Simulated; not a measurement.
input.yaml

```yaml
crystal:
  lattice:
    - [-2.4392984224, 2.4392984224, 1.3318569387]
    - [2.4392984224, -2.4392984224, 1.3318569387]
    - [2.4392984224, 2.4392984224, -1.3318569387]
  atoms:
    - { symbol: Pt, position: [0.0, 0.0, 0.0] }
    - { symbol: Pt, position: [0.75, 0.25, 0.5] }
hamiltonian:
  xc: rpbe
  pseudopotentials:
    kind: paw
    paw:
      Pt: "pseudopotentials/Pt.paw"
basis:
  ecutwfc: 420
  fft_grid_basis: typed
kpoints:
  mp_grid: { grid: [13, 13, 9], shift: [0, 0, 0] }
magnetization:
  spin_polarized: false
scf:
  occupations: { method: fermi_dirac, width: 0.1 }
relax:
  max_steps: 60
  f_tol: 0.01
  cell: {}
```

Output

```
Warning: crystal.symmetry: narrowed to the stabiliser of the k-point mesh — unitary ops 16 → 4; excluded 12 operations that carry a point of the 13×13×9 mesh (shift [0, 0, 0]) off the mesh (the run samples exactly the mesh kpoints.mp_grid names, as under crystal.symmetry.detect: false, and its converged state has the mesh's symmetry, not the crystal's; ε∞, the Born charges and the force constants of a linear response (`dielectric:` by the response, `phonons.method: dfpt`) are averaged over those of the crystal's operations that the state keeps within a tolerance, where `mesh_tensors`, `unaveraged_element` or `gamma_mean_max_change_ev_ang2` stands beside them; a row that `dielectric.field_direction` solves alone is averaged likewise, with nothing beside; a Γ-centred mesh of equal divisions is mapped onto itself by every operation and keeps the whole group, as does a half-shifted one under kpoints.further_shifts: images)
Engine: dft, x86_64-unknown-linux-gnu
Pseudopotentials: kind: paw
Pseudopotential: Pt, paw, valence charge 18, recommended cutoff 420 eV (normal) 
Functional definition: RPBE
  parameter kappa = 0.804
  parameter beta = 0.06672455060314922
  exchange = rpbe_x(kappa = kappa, mu = beta*pi^2/3)
  correlation = pbe_c(beta = beta)
Crystal: 2 atoms, lattice volume = 31.699 Å³
Basis set: ecut = 420 eV, 617 PW (Γ), exchange–correlation on 50×50×50 points (8 copies of the dense FFT grid, shifted against one another)
Bands: 22, of which v1, the nominal top of the filled ones, is band 18 counted from 1 (17 counted from 0)
Symmetry: 4 space group operations
k-points: 413 of 1521
Non-local potential: Pt, projectors of the file, l = 0: 3, l = 1: 2, l = 2: 2, l = 3: 1
PAW form: soft (Blöchl's): semilocal exchange-correlation on the pseudo side does not see the compensation charge
PAW frozen core: Pt, regenerated for the run's functional, and the local potential with it (the file was generated under x = pbe(κ = 0.804, μ = 0.2195149727645171), c = pbe(β = 0.06672455060314922))
PAW one-centre angular grid: Pt, 590 points (default); XC on 64 Gauss nodes
Initial density: superposition of atomic densities (neutral atoms: chi_scale 0, normalization atom), corrected by the library's trained network
Initial wavefunctions: pseudopotential atomic-orbital guess
Functional: x = rpbe, c = pbe(β = 0.06672455060314922)
SCF iter   1: F=—  HF=-25072.816677 eV  |F-HF|=—  |Δ(HF+E_count)|=         —  Δρ=7.14e-3  dr2=6.64e-3  ethr=1.77e-3  ⟨swp⟩=5.0  Hψ=35280  notcnv=0
SCF iter   2: F=—  HF=-25072.818505 eV  |F-HF|=—  |Δ(HF+E_count)|=   1.83e-3  Δρ=3.91e-3  dr2=1.90e-3  ethr=1.84e-5  ⟨swp⟩=2.0  Hψ=15637  notcnv=0
SCF iter   3: F=—  HF=-25072.818667 eV  |F-HF|=—  |Δ(HF+E_count)|=   1.63e-4  Δρ=4.84e-4  dr2=3.24e-5  ethr=5.26e-6  ⟨swp⟩=2.3  Hψ=12647  notcnv=0
SCF iter   4: F=—  HF=-25072.818676 eV  |F-HF|=—  |Δ(HF+E_count)|=   8.49e-6  Δρ=8.10e-5  dr2=1.01e-6  ethr=8.99e-8  ⟨swp⟩=2.3  Hψ=13699  notcnv=0
iter 5 did not close the SCF: its close was put off for the readings that it lacked (scf_convergence_deferred on its scf_iter line)
SCF iter   5: F=-25072.818676 eV  HF=-25072.818676 eV  |F-HF|=2.72e-8  |Δ(HF+E_count)|=   3.66e-7  Δρ=1.74e-5  dr2=4.88e-8  ethr=2.80e-9  ⟨swp⟩=2.3  Hψ=14325  notcnv=0
SCF iter   6: F=-25072.818676 eV  HF=-25072.818676 eV  |F-HF|=1.40e-9  |Δ(HF+E_count)|=   3.02e-8  Δρ=4.06e-6  dr2=3.98e-9  ethr=1.35e-10  ⟨swp⟩=2.2  Hψ=32923  notcnv=0
SCF 1 converged in 6 iterations: F = -25072.818676 eV  dr2 = 3.98e-9
...
SCF iter   4: F=-25073.330823 eV  HF=-25073.330823 eV  |F-HF|=3.64e-12  |Δ(HF+E_count)|=  1.42e-10  Δρ=6.37e-8  dr2=7.15e-13  ethr=1.00e-12  ⟨swp⟩=1.0  Hψ=9086  notcnv=0
iter 5 did not close the SCF: its close was put off for the readings that it lacked (scf_convergence_deferred on its scf_iter line)
SCF iter   5: F=-25073.330823 eV  HF=-25073.330823 eV  |F-HF|=3.64e-12  |Δ(HF+E_count)|=  7.28e-12  Δρ=2.10e-8  dr2=9.04e-14  ethr=1.00e-12  ⟨swp⟩=1.0  Hψ=9086  notcnv=0
iter 6 did not close the SCF: its close was put off for the readings that it lacked (scf_convergence_deferred on its scf_iter line)
SCF iter   6: F=-25073.330823 eV  HF=-25073.330823 eV  |F-HF|=0.00e0  |Δ(HF+E_count)|=    0.00e0  Δρ=4.60e-9  dr2=8.23e-15  ethr=1.00e-12  ⟨swp⟩=1.0  Hψ=9086  notcnv=0
iter 7 did not close the SCF: its close was put off for the readings that it lacked (scf_convergence_deferred on its scf_iter line)
SCF iter   7: F=-25073.330823 eV  HF=-25073.330823 eV  |F-HF|=3.64e-12  |Δ(HF+E_count)|=  1.09e-11  Δρ=1.14e-9  dr2=2.96e-16  ethr=1.00e-12  ⟨swp⟩=1.0  Hψ=9086  notcnv=0
SCF iter   8: F=-25073.330823 eV  HF=-25073.330823 eV  |F-HF|=3.64e-12  |Δ(HF+E_count)|=  3.64e-12  Δρ=3.27e-10  dr2=2.70e-17  ethr=1.00e-12  ⟨swp⟩=1.3  Hψ=20114  notcnv=0
SCF 19 converged in 8 iterations: F = -25073.330823 eV  dr2 = 2.70e-17
relax step  19: F+E_penalty+E_count = -25073.33082298 eV  Δ(F+E_penalty+E_count) = -1.311e-6 eV  max|allowed force component| = 2.500e-4 eV/Å  Δτ_max = 0.0000 Å  P = +0.006 GPa  Ω = 34.040 Å³  stress off target by 2.33e-2 GPa  SCF on the basis re-selected at this cell (its energy is not comparable with the rows above)  (8 SCF iters)
basis re-selected at this cell: Δ(F+E_penalty+E_count) = -1.311e-6 eV, ΔP = -0.000 GPa vs the last step (what re-selecting the basis moved, of the pressure what is left beyond the Pulay correction that the steps carried, after the strain that the cell walked since its last selection, with what the two solves' SCF thresholds leave and, on support functions, any second-order correction that the steps lacked; it is no measure of the basis error at this ecutwfc). This SCF's stress stands 2.33e-2 GPa from its target on what of the cell is left free (relax.cell.stress_tol is 5.00e-2 GPa) and its largest allowed force component is 2.50e-4 eV/Å (relax.f_tol is 1.00e-2 eV/Å): within both
SCF converged after 8 iterations
Free energy (F): -25073.330823 eV
Harris-Foulkes:  -25073.330823 eV  (|F-HF|=3.64e-12)
Internal energy: -25073.251655 eV  (E = F + TS)
E sigma→0 (E₀):  -25073.291239 eV
Entropy (-TS):   -0.079168 eV (-39.584 meV/atom)
Fermi energy:    20.133601 eV
--- Per-component energies (eV) ---
  E_band       = -366.240854
  E_kinetic    = 1273.203068
  E_local      = -3339.104222  (includes V_loc(G=0)·N_el)
  E_nonlocal   = 398.181521
  E_hartree    = 1240.616547
  E_xc         = -523.038693
  E_vxc        = -604.040311  (∫ρ·V_xc dr)
  E_paw        = -18935.228897  (= ΣΔE_a)
  E_vpaw       = -575.714400  (= ΣTr[D̂ρ^β])
  E_aug_tail   = 0.000395  (compensation charges beyond the density's cutoff)
  E_ewald      = -5187.806731
  E_core_change = -0.074643  (= ΣΔE_core)
  E_smearing   = -0.079168  (= −TS)
  E_closure    = 0.000000  (closes the sum)
  Σ components = -25073.330823   (vs F -25073.330823, Δ=0.00e0)
--- Forces (eV/Å), atoms counted from 1 ---
  atom   1  Pt    -0.00024998     0.00024998    -0.00000000
  atom   2  Pt     0.00024998    -0.00024998     0.00000000
  max |Σ_I F_I| component: 0.00e0 eV/Å
--- Stress (GPa, compression-positive) ---
        0.007646       0.015527      -0.001275
        0.015527       0.007646      -0.001275
       -0.001275      -0.001275       0.003937
  P = ⅓ Tr σ = 0.0064 GPa (0.064 kbar)
--- Relaxed structure (16 steps of the walk, 16 accepted, 3 SCFs on fresh bases) ---
  F+E_penalty+E_count = -25073.33082298 eV   max|allowed force component| = 2.500e-4 eV/Å   (the final SCF, on the basis selected at the relaxed cell)
  cell:  # Å, volume = 34.0402 Å³
    - [-2.1574526588437344, 2.5153192856356226, 1.3482465664373462]
    - [2.5153192856356226, -2.1574526588437344, 1.3482465664373462]
    - [2.6096345383944985, 2.6096345383944985, -0.692813184068872]
  atoms:
    - { symbol: Pt, position: [0.015921194213600765, -0.015921194213600765, -1.4715169497770998e-35] }
    - { symbol: Pt, position: [0.7340788057863992, 0.26592119421360083, 0.49999999999999994] }
```

Command:

```sh
dft run input.yaml --threads 2 --pin off --max-ram 5120MiB --backend cpu --events-out ev --progress --plain --runs-dir out
```

On 2 threads of AMD EPYC 7R13 Processor (Zen 3) (shared host) this took about 76 s of wall time and 150 s of CPU time.
